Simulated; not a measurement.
# Photoemission of a GaN sheet with a substitutional Se in every 14 sites, part 2 of 3

Wanted: the XPS lines and the band structure of a GaN sheet with a substitutional Se in every 14 sites.

DFT, PBEsol, plane-wave PAW, default files, scalar-relativistic.

So far, gap on the path (eV): step 2 (the plain sheet) 2.17.

## Step 4: Bands, DOS and potential

The main run: bands along the zone's path, the projected DOS and the planar potential. The cell holds 7 small cells, so the bands are unfolded.

File input.yaml:

```yaml
crystal:
  lattice:
    - [8.025, 2.7799415461, 0.0]
    - [-6.42, 5.5598830923, 0.0]
    - [0.0, 0.0, 14.641820361]
  atoms:
    - { symbol: Se, position: [0.2330651602, 0.0416786078, 0.5853794362], spin: 0.3 }
    - { symbol: Ga, position: [0.6168505276, 0.522905266, 0.4749403397] }
    - { symbol: "N", position: [0.5248321928, 0.9025306892, 0.4772350084] }
    - { symbol: "N", position: [0.0946120749, 0.6175722779, 0.4646671719] }
    - { symbol: Ga, position: [0.7624232225, 0.948589816, 0.4741011393] }
    - { symbol: Ga, position: [0.1841236244, 0.2505962141, 0.4966560691], spin: 0.3 }
    - { symbol: Ga, position: [0.9038005262, 0.3825607458, 0.4696827623] }
    - { symbol: Ga, position: [0.4916677479, 0.0970751105, 0.4955937771], spin: 0.3 }
    - { symbol: "N", position: [0.9467165617, 0.1891046016, 0.4786326797] }
    - { symbol: "N", position: [0.806733256, 0.7584663619, 0.4673171506] }
    - { symbol: "N", position: [0.665537265, 0.3334744197, 0.4739102381] }
    - { symbol: Ga, position: [0.3312908933, 0.6672951593, 0.471810825] }
    - { symbol: Ga, position: [0.0482714115, 0.811137682, 0.4550469873], spin: 0.3 }
    - { symbol: "N", position: [0.3797335179, 0.4772874622, 0.4768907614] }
magnetization:
  spin_polarized: true
kpoints:
  mp_grid: { grid: [6, 6, 1] }
scf:
  occupations: { method: fermi_dirac, width: 0.03 }
  n_extra_bands: 19
hamiltonian:
  xc: pbesol
  pseudopotentials: { kind: paw }
output:
  forces: true
  write_potential: true
  volumetric_format: []
  dos:
    projected: true
    de: 0.05
    e_range: [-30, 12]
    method: { smearing: { sigma: 0.15, scheme: gaussian } }
  eigenstates:
    kpoints:
      - [0.33333333, 0.33333333, 0.0]
      - [0.25, 0.3125, 0.0]
      - [0.16666667, 0.29166667, 0.0]
      - [0.08333333, 0.27083333, 0.0]
      - [0.0, 0.25, 0.0]
      - [-0.08333333, 0.22916667, 0.0]
      # [... 30 more points ...]
      - [0.375, 0.125, 0.0]
      - [0.35416667, 0.22916667, 0.0]
    e_range: [-10.0, 5.0]
    unfold: { supercell_matrix: [[3, 1, 0], [-1, 2, 0], [0, 0, 1]] }
efield:
  axis: 3
  dipole_correction: true
```

Run with:

```console
dft run input.yaml --threads 4 --pin off --max-ram 14336MiB --backend cpu --events-out ev --progress --plain --runs-dir out
```

Elapsed: 11 min, on 4 threads of Arm Neoverse V1, shared host; peak memory 4.6 GiB; 44 min of CPU time.

Numbers from this step:

```yaml
free_energy: -33898.3426 eV
energy_at_zero_smearing: -33898.3408 eV
smearing_term_ts: 0.003664 eV
fermi_energy: -0.8039 eV
magnetization: 0.9512 μB
absolute_magnetization: 1.002 μB
zero_of_energy: Fermi level
dos_at_the_fermi_level: 1.863 states/eV/cell
work_function_upper_face: 3.669 eV
work_function_lower_face: 3.732 eV
```

A(k,E), total, spin up over k along the path and E. Zero: Fermi level.

Ten even steps from '_' (0.00 eV⁻¹) to '@' (2.55 eV⁻¹), each cell a mean:
```
__....::::..::==--....==**++::..::++--..................____
......::::::::::==++==::....==**++--::::::..................
----::::----========**%%@@@@##++==------======--==----------
::......__..::::....__________..::::::::::..::::::::......::
____............::::::............::..............____..____
________________....::::::::::::..__________________________
____________________________________________________________
__________________....::..::......__________________________
____________________________________________________________
____________________________________________________________
--==--::..__________..--==--::..________..::----::----------
______::----::..::==--========--::::::::--::............____
..________..--**++==--..____::==++++====::::................
______....--==::--======++++++==--::------==--==--..________
______..==::..::::..::........::::::..__________..----______
____::--______....________________....______________..--____
====..____..::..__________________..::..______________::====
______..::--..________________________::::__________________
--------::______________________________----________..::==--
......____________________________________::==++==--==::....
____________________________________________________________
____________________________________________________________
```
Columns: k along the path (Å⁻¹) from 0 to 3.09; rows upwards: E (eV) from -9.7 to 4.7.

A(k,E), total, spin dn over k along the path and E. Zero: Fermi level.

Values in eV⁻¹, 12 rows by 16 columns, each cell a mean:
```
0.29 0.42 0.64 0.61 1.00 0.92 0.70 0.80 1.04 0.92 0.50 0.38 0.33 0.45 0.37 0.30
0.67 0.64 0.68 0.85 0.74 0.88 1.21 1.09 0.75 0.78 0.91 0.92 0.94 0.78 0.67 0.66
0.20 0.21 0.26 0.35 0.55 0.47 0.43 0.44 0.55 0.47 0.33 0.36 0.34 0.32 0.24 0.20
0.09 0.08 0.07 0.08 0.17 0.38 0.40 0.41 0.29 0.14 0.10 0.10 0.12 0.10 0.09 0.09
0.01 0.01 0.01 0.01 0.01 0.02 0.15 0.06 0.02 0.01 0.01 0.01 0.01 0.01 0.01 0.01
0.55 0.59 0.21 0.11 0.11 0.25 0.47 0.37 0.16 0.10 0.14 0.38 0.41 0.47 0.50 0.58
0.25 0.25 0.51 0.69 1.06 0.98 0.72 0.84 1.05 1.03 0.88 0.49 0.46 0.35 0.33 0.26
0.14 0.18 0.61 0.83 0.83 0.89 0.91 0.79 0.88 0.65 0.64 0.68 0.67 0.58 0.19 0.13
0.56 0.79 0.32 0.42 0.32 0.10 0.05 0.07 0.13 0.45 0.14 0.10 0.14 0.24 0.62 0.44
0.55 0.22 0.56 0.29 0.07 0.06 0.06 0.06 0.06 0.18 0.58 0.19 0.07 0.09 0.16 0.50
0.57 0.60 0.23 0.07 0.05 0.04 0.03 0.04 0.04 0.06 0.15 0.60 0.66 0.70 0.67 0.57
0.01 0.01 0.01 0.00 0.00 0.00 0.00 0.00 0.00 0.00 0.00 0.01 0.02 0.02 0.01 0.01
```
Columns: k along the path (Å⁻¹) from 0 to 3.09; rows upwards: E (eV) from -9.7 to 4.7.

Peaks of A(k,E) at the labelled points: for each region the eleven nearest the zero at most, each over 6 % of that point's highest, less those above the energy where the solved bands run out; weight and spread sum the levels within three half widths or 0.3 eV, so near peaks share levels. Peaks of the spectral function:

```tsv
point	weight on	E (eV)	A (1/eV)	weight near the peak	rms spread of levels (eV)
K	total	-3.02	0.776	0.349	0.121
K	total	-2.4	1.233	0.868	0.116
K	total	-2.1	6.679	1.352	0.061
K	total	-0.06	0.899	0.139	0
K	total	0.68	0.745	0.116	0
K	total	1.46	0.78	0.29	0.076
K	total	1.56	0.986	0.29	0.076
K	total	2.24	1.237	0.268	0.056
K	total	2.62	2.103	1.113	0.145
K	total	2.84	3.857	1.097	0.136
K	total	3.22	1.593	0.638	0.109
Γ	total	-2.98	4.987	1.54	0.096
Γ	total	-2.78	3.038	1.576	0.102
Γ	total	-2.26	4.721	1.326	0.084
Γ	total	-2.14	3.215	1.326	0.084
Γ	total	-0.5	3.009	0.471	0
Γ	total	-0.04	4.239	0.656	0
Γ	total	0.98	3.065	0.469	0
Γ	total	1.32	1.851	0.277	0
Γ	total	1.92	1.494	0.554	0.086
Γ	total	2.06	1.834	0.554	0.086
Γ	total	3.06	5.611	2.876	0.132
M	total	-2.54	0.813	0.811	0.231
M	total	-2.26	5.459	1.205	0.087
M	total	-0.08	0.895	0.138	0
M	total	0.64	0.843	0.129	0
M	total	1.22	0.933	0.235	0.056
M	total	1.32	0.882	0.235	0.056
M	total	1.8	0.822	0.442	0.109
M	total	2.08	2.725	0.669	0.106
M	total	2.56	1.598	1.069	0.141
M	total	2.62	1.557	1.069	0.141
M	total	2.84	3.391	1.39	0.171
```

The DOS has structure finer than the step of the table below, so its rows give means over 1 eV, whole bins alone (the curve runs from -19.2 to 4.67 eV). Peaks (eV: height): total -16.8: 17.6, -15.2: 94.6, -4.3: 11.4, 3.3: 18.9; N 2p -7.7: 4.16, -3.9: 6.41, -2.9: 6.69, -2.2: 8.78; Ga 4p -13.3: 2.01, -4.3: 2.68, 2.1: 3.64, 3.3: 11.1; Ga 4s -7.7: 3.14, 1.3: 1.27, 2.0: 1.63, 4.2: 1.28; Se 4p -4.4: 1.56, -3.4: 1.98, -0.1: 0.494, 1.9: 0.580.

The DOS by E, zero at the Fermi level; means over each step; 7 of 8 lines; values in states/eV/cell:

```tsv
E (eV)	total	N 2p	Ga 4p	Ga 4s	Se 4p	N 2s	Ga 3d
-18	0.0491	7.4e-5	0.00223	0.00861	3.0e-5	0.0199	0.0178
-17	11.4	0.0334	1.00	0.690	0.00246	4.02	5.57
-16	18.9	0.247	0.125	0.0444	0.0238	0.277	18.0
-15	40.3	0.470	0.0688	0.0996	0.00840	0.130	39.4
-14	7.96	0.0980	0.904	0.723	0.0107	1.54	3.82
-13	5.48	0.0318	0.875	0.169	0.00235	1.70	2.32
-12	0	0	0	0	0	0	0
-11	0	0	0	0	0	0	0
-10	0	0	0	0	0	0	0
-9	4.2e-4	2.1e-4	2.8e-5	1.6e-4	8.6e-6	0	0
-8	4.98	2.46	0.317	1.83	0.157	0.0561	0.0840
-7	3.94	1.84	0.268	1.27	0.225	0.173	0.0918
-6	3.84	1.91	0.589	0.669	0.323	0.196	0.0826
-5	5.53	3.04	1.09	0.435	0.648	0.156	0.0951
-4	9.79	5.71	2.15	0.213	1.35	0.0808	0.154
-3	9.09	6.13	1.45	0.0907	1.11	0.0350	0.178
-2	4.82	4.00	0.328	0.0164	0.325	0.0109	0.0677
-1	0.0486	0.00449	0.0128	0.0142	0.0101	0.00439	2.0e-4
0	1.45	0.184	0.465	0.361	0.264	0.105	0.00577
1	2.35	0.235	0.715	0.634	0.264	0.337	0.00808
2	5.24	0.622	2.32	1.04	0.320	0.451	0.0183
3	12.7	1.67	7.31	1.05	0.177	0.678	0.0232
4	9.01	0.994	2.94	0.992	0.295	0.414	0.0173
```

Sums over each group's atoms; a table of it gives point samples, which can step over narrow peaks. The DOS of the group by E, zero at the Fermi level; 7 of 10 lines; values in states/eV:

```tsv
E (eV)	next shell: N 2p	centre: Se 4p	far: Ga 4p	centre: Ga 4p	far: Ga 4s	centre: Ga 4s	next shell: N 2s
-18	0	0	0	0	0	0	0
-17	0.0467	0.00351	0.898	0.489	0.602	0.308	5.38
-16	0.0341	0.0361	0.00675	0.0959	0.00196	0.0292	0.0137
-15	0.338	0.0130	0.0259	0.0371	0.0121	0.0256	0.0485
-14	0.115	0.0110	0.456	0.469	0.452	0.283	1.44
-13	0.0172	0.00104	0.482	0.273	0.0512	0.0385	1.58
-12	0	0	0	0	0	0	0
-11	0	0	0	0	0	0	0
-10	0	0	0	0	0	0	0
-9	0	0	0	0	0	0	0
-8	3.16	0.146	0.254	0.156	1.50	0.811	0.0428
-7	1.58	0.195	0.118	0.116	0.527	0.537	0.171
-6	1.84	0.284	0.332	0.297	0.247	0.293	0.173
-5	3.00	0.521	0.565	0.482	0.241	0.156	0.120
-4	6.16	1.14	1.26	0.955	0.0892	0.0896	0.0625
-3	6.66	1.03	0.948	0.638	0.0453	0.0506	0.0366
-2	3.46	0.253	0.0889	0.102	0.00327	0.00687	0.00657
-1	0	7.3e-6	0	6.5e-6	4.3e-6	7.0e-6	0
0	0.240	0.317	0.0948	0.483	0.103	0.324	0.115
1	0.143	0.133	0.0950	0.340	0.237	0.244	0.274
2	0.927	0.507	0.722	2.56	0.301	1.24	0.551
3	1.55	0.187	5.86	1.92	0.781	0.359	0.710
4	0.991	0.335	0.992	1.81	0.834	0.316	0.470
```

Simulated valence spectra by photon energy, shown to 13 eV, since a deeper line would dwarf them at some energies; the 100 % can be that line's tail at the edge; this run's widths, added to any smearing of the DOS itself: Gaussian 0.3 eV, Lorentzian 0.2 eV plus 0.05 an eV of depth. The intensity by binding energy, zero at the Fermi level; values in % of the maximum within 13 eV:

```tsv
binding energy (eV)	21.2 eV	60 eV	900 eV	1486.7 eV	9251.7 eV
-1	1.27	1.90	1.49	1.60	1.35
0	7.50	6.39	5.98	8.83	16.5
1	5.08	5.95	2.73	3.20	3.37
2	55.8	60.4	10.1	12.2	10.9
3	96.6	97.3	23.9	31.4	32.2
4	92.9	90.0	27.1	37.2	44.0
5	52.0	53.8	19.1	26.3	40.4
6	32.0	37.3	16.5	23.0	45.8
7	28.7	37.0	18.7	27.0	67.6
8	29.8	39.9	19.6	28.5	78.1
9	4.33	9.64	9.49	10.2	12.2
10	1.69	8.46	11.6	11.4	7.25
11	0.974	11.5	17.7	17.0	8.66
12	-	21.1	33.7	32.6	17.1
```

Maxima picked by a test of local sharpness, so broad peaks and shoulders can be missing; peaks within 0.45 eV of a curve's cut are left out. Valence peaks, by row:

```tsv
photon energy (eV)	binding energy (eV)	height (% of the maximum within 13 eV)	main shell	its share (%)
21.2	7.6	38.23	N 2p	87.37
21.2	3.3	100	N 2p	73.35
21.2	2.4	93.51	N 2p	86.13
21.2	0.2	9.905	Se 4p	49.22
60	15.35	448.6	Ga 3d	96.78
60	7.65	49.62	N 2p	79.44
60	3.9	90.35	N 2p	89.67
60	3.1	97.81	N 2p	91.06
60	2.4	100	N 2p	94.37
60	0.2	8.078	N 2p	60.4
900	15.3	783.4	Ga 3d	98.91
900	7.6	23.67	Ga 4s	42.56
900	6.4	17.73	Ga 3d	32.05
900	4.3	27.59	Se 4p	42.42
900	3.45	28.73	Se 4p	49.69
900	0.2	7.773	Se 4p	35.56
1487	15.3	708.2	Ga 3d	98.14
1487	7.6	35.47	Ga 4s	56.25
1487	6.4	25.08	Ga 4s	36.96
1487	4.3	38.34	Se 4p	47.85
1487	3.5	39.28	Se 4p	56.93
1487	0.2	11.74	Se 4p	36.92
9252	15.3	136.3	Ga 3d	76.44
9252	13.85	123.1	Se 4s	50.04
9252	7.65	100	Ga 4s	85.78
9252	4.45	50.6	Se 4p	37.95
9252	3.55	43.35	Se 4p	56.2
9252	0.2	22.65	Ga 4s	61.97
```

From the Fermi level. Table of planar mean, electrostatic potential by z:

```tsv
z (Å)	planar mean, electrostatic potential (eV)
0.00	3.69
0.44	3.71
0.73	3.72
1.17	3.73
1.61	3.73
1.90	3.73
2.34	3.73
2.78	3.73
3.07	3.73
3.51	3.73
3.95	3.71
4.25	3.70
4.69	3.62
5.12	3.39
5.42	2.99
5.86	1.27
6.30	-4.06
6.59	-9.93
7.03	-13.5
7.47	-7.05
7.91	-1.36
8.20	0.471
8.64	1.63
9.08	2.19
9.37	2.76
9.81	3.42
10.25	3.60
10.54	3.64
10.98	3.66
11.42	3.67
11.71	3.67
12.15	3.67
12.59	3.67
12.88	3.67
13.32	3.67
13.76	3.67
14.06	3.67
14.50	3.68
```

Shapes are the site's partial DOS without matrix elements, which overweights lines from ligand s bands. The intensity by emission energy less the core level's binding energy, zero at the Fermi level; read off at these points; 7 of 14 lines; values in % of the unpolarised maximum:

```tsv
emission energy less the core level's binding energy (eV)	Se K-beta valence	Se K-beta valence, E along x	Se K-beta valence, E along y	Se K-beta valence, E along z	Se L3-N1	Ga K-beta valence	Ga K-beta valence, E along x
-19.0	1.40	1.39	1.30	1.50	4.83	9.46	13.3
-18.0	1.74	1.73	1.59	1.91	8.18	17.3	24.7
-17.0	2.27	2.26	2.00	2.54	16.7	27.7	39.4
-16.0	2.91	2.93	2.51	3.27	35.3	27.7	39.1
-15.0	3.31	3.38	2.94	3.62	57.4	29.5	41.2
-14.0	3.60	3.72	3.31	3.78	97.5	39.8	55.8
-13.0	4.03	4.24	3.76	4.08	71.0	36.9	51.8
-12.0	4.85	5.21	4.51	4.84	26.3	21.5	29.5
-11.0	6.40	7.05	5.86	6.30	12.0	14.0	18.3
-10.0	9.25	10.5	8.26	8.94	7.40	12.7	15.8
-9.0	14.8	17.6	12.8	14.0	6.50	16.2	19.8
-8.0	24.9	30.1	21.2	23.4	10.2	25.6	31.5
-7.0	37.5	42.6	32.8	37.0	11.7	36.1	42.9
-6.0	53.6	57.5	48.3	55.1	10.3	53.3	59.5
-5.0	78.0	78.9	73.6	81.4	8.09	80.1	77.6
-4.0	98.8	89.1	102	105	7.08	99.9	79.9
-3.8	99.9	88.2	105	106	6.57	99.5	77.0
-3.7	99.9	87.4	106	106	6.31	98.7	75.2
-3.4	97.6	83.6	108	101	5.53	94.0	68.2
-3.0	89.5	75.6	104	88.6	4.34	83.4	56.8
-2.0	57.3	47.5	73.4	50.8	2.13	47.6	29.4
-1.0	33.0	24.7	38.7	35.5	1.46	26.4	15.6
0.0	22.0	13.9	21.7	29.9	1.47	19.9	10.6
1.0	13.2	8.83	13.0	17.3	0.826	10.8	6.53
```

Sums over each group's atoms; left-over states aren't shared out by site. Site centres, by row:

```tsv
group	element	shell	occupied states	centre of occupied part (eV)	centre up to the window's top (eV)
centre	Se	4s	1.727	-13.08	-11.57
centre	Se	4p	4.362	-4.188	-2.793
centre	Ga	4s	2.973	-8.339	-4.215
centre	Ga	4p	4.208	-7.101	-1.218
centre	Ga	3d	29.93	-15.35	-15.33
next shell	N	2s	8.452	-14.54	-11.25
next shell	N	2p	26.12	-4.691	-3.736
far	Ga	4s	3.505	-9.301	-4.684
far	Ga	4p	5.273	-7.856	-1.362
far	Ga	3d	39.88	-15.11	-15.09
```

Window up to 4.7 eV. Shell moments, by row:

```tsv
element	shell	occupied states an atom	centre of occupied part (eV)	rms width of occupied part (eV)	centre up to the window's top (eV)	rms width up to the window's top (eV)
Se	4s	1.727	-13.08	2.898	-11.57	5.439
Se	4p	4.362	-4.188	1.957	-2.793	3.25
Ga	4s	0.9254	-8.86	4.26	-4.466	6.552
Ga	4p	1.354	-7.521	5.205	-1.298	6.178
Ga	3d	9.972	-15.21	1.325	-15.2	1.444
N	2s	1.409	-14.54	3.335	-11.25	7.408
N	2p	4.353	-4.691	2.658	-3.736	3.572
```

Shapes are the site's partial DOS without matrix elements, which overweights lines from ligand s bands. Emission peaks, by row:

```tsv
line	energy (eV)	height (%)
Se K-beta valence	-3.75	100
Se K-beta valence, E along x	-4.05	89.22
Se K-beta valence, E along y	-3.4	107.8
Se K-beta valence, E along z	-3.8	106.4
Se L3-N1	-13.8	100
Se L3-N1	-7.35	12.05
Ga K-beta valence	-16.6	28.96
Ga K-beta valence	-13.6	41.65
Ga K-beta valence	-3.95	100
Ga K-beta valence, E along x	-16.6	41.13
Ga K-beta valence, E along x	-13.6	58.47
Ga K-beta valence, E along x	-4.4	82.17
Ga K-beta valence, E along y	-16.6	42.07
Ga K-beta valence, E along y	-13.6	57.99
Ga K-beta valence, E along y	-4.45	81.47
Ga K-beta valence, E along z	-3.55	148.8
Ga L3-N1	-17	21.83
Ga L3-N1	-14.05	28.12
Ga L3-N1	-7.55	100
Ga L3-N1	-0.25	12.11
N K	-15.4	6.587
N K	-7.6	41.45
N K	-2.45	100
N K, E along x	-15.35	8.215
N K, E along x	-7.6	60.22
N K, E along x	-4.05	89.43
N K, E along y	-15.4	8.631
N K, E along y	-7.65	62.54
N K, E along y	-4.25	87.16
N K, E along z	-2.35	246.3
```

Recipe: projected DOS times atomic cross section and asymmetry factor (unpolarised light, 90° from the beam), occupied states only, Fermi edge at 77 K, a Lorentzian width of 0.2 eV growing by 0.05 eV per eV of binding energy, and a resolution of 0.3 eV. Each atom is damped by exp[−depth/(λ cos θ)], θ = 75° from the normal, λ from the universal curve. Curves are cut 10 eV under the photon energy, above any shell that the free atom's threshold puts out of reach, or at the lower edge of the window: 11.2 eV at 21.2 eV, 19.2 eV at 60 eV, 19.2 eV at 900 eV, 19.2 eV at 1486.7 eV and 19.2 eV at 9251.7 eV. Matrix elements of the solid and inelastic losses aren't modelled, nor non-dipole terms, which matter above 3 keV.

How the area divides among the shells (%):

```tsv
shell	21.2 eV	60 eV	900 eV	1486.7 eV	9251.7 eV
Se 4s	0.0	1.1	1.3	2.4	19.7
Se 4p	18.9	1.0	2.3	3.7	8.4
Ga 4s	0.0	0.7	1.8	3.6	32.4
Ga 4p	2.7	0.2	1.1	1.8	4.1
Ga 3d	0.0	65.2	89.6	83.3	25.9
N 2s	0.0	6.2	3.4	4.6	9.3
N 2p	78.3	25.7	0.6	0.5	0.2
```

Cross sections used, in Mb an electron:

```tsv
shell	21.2 eV	60 eV	900 eV	1486.7 eV	9251.7 eV
Se 4s	-	0.091	0.0026	0.0011	2.4e-5
Se 4p	2.0	0.044	0.0020	6.9e-4	4.9e-6
Ga 4s	0.0091	0.060	0.0014	5.8e-4	1.2e-5
Ga 4p	0.35	0.013	6.4e-4	2.1e-4	1.3e-6
Ga 3d	-	0.76	0.0079	0.0015	1.2e-6
N 2s	-	0.42	0.0022	5.8e-4	2.6e-6
N 2p	3.1	0.61	1.7e-4	2.8e-5	2.1e-8
```

The largest force component on a free atom is 0.069 eV/Å, so the geometry isn't quite at rest for these settings. The work function differs by 0.05 eV from that of the relaxation's coarser mesh, a measure of the mesh error. At the Fermi level the DOS is 1.86 states/eV a cell, and on the broadened curves Ga 4p holds 33 % of the total there.

(Part 2 of 3 ends here.)

[Logs are printed without paths, hosts, clocks, repeated set-up lines and the standing remarks that a program may print on its own settings, such as how far it seeks lower states.]

[Hosts, paths, dates, database ids (printed as entryN), source tags and the programs' standing remarks are cut or masked in the printed files.]

[Maps of the electrostatic potential energy from the program leave out the sawtooth potential of an applied field or a dipole correction, so their vacuum need not be flat; work functions include it.]
